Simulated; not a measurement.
**Two states of GdSi$_{2}$Ir$_{2}$**

```
Gd Si Ir
1.0
     0.00000    4.09072    0.00000
     4.09072    0.00000    0.00000
     2.04536    2.04536   -4.89994
Gd Si Ir
1 2 2
Direct
  0.00000 0.00000 0.00000
  0.39000 0.39000 0.22000
  0.61000 0.61000 0.78000
  0.75000 0.25000 0.50000
  0.25000 0.75000 0.50000
```

The numbers come from plane-wave PAW DFT: PBE, 420 eV, 6×6×6 Γ-centred k points, gaussian occupations (width 0.0536 eV). Nothing was relaxed.

State A: no moments (no spin polarisation). State B: Gd1 up (collinear spin).

**Question.** Compare the two self-consistent states.

**Answer.** State B is lower by 1511.4 meV an atom at zero smearing; in free energy at this smearing B lies -1510.0 meV an atom from A.

```
state  free energy (meV/atom)  largest moment in a small sphere (μB)  net moment (μB/cell)  gap on mesh (eV)  pressure (GPa)  largest force (eV/Å)
    A                  1510.0                                   0.00                  0.00             metal             1.3                  3.69
    B                     0.0                                   6.96                  7.08             metal             2.0                  3.64
```

Origin: a known structure type with other elements, at an estimated volume, so it need not be a known compound. Caveats: atoms or cell far from equilibrium; f shells without a U or exact exchange are poorly placed; open f shell without moments.

Time and hardware: of two timed runs behind this (inputs of 5 atoms), the shorter took 1.8 min of wall time and the longer 2.1 min, on one thread (processor not recorded). The program was a development build.
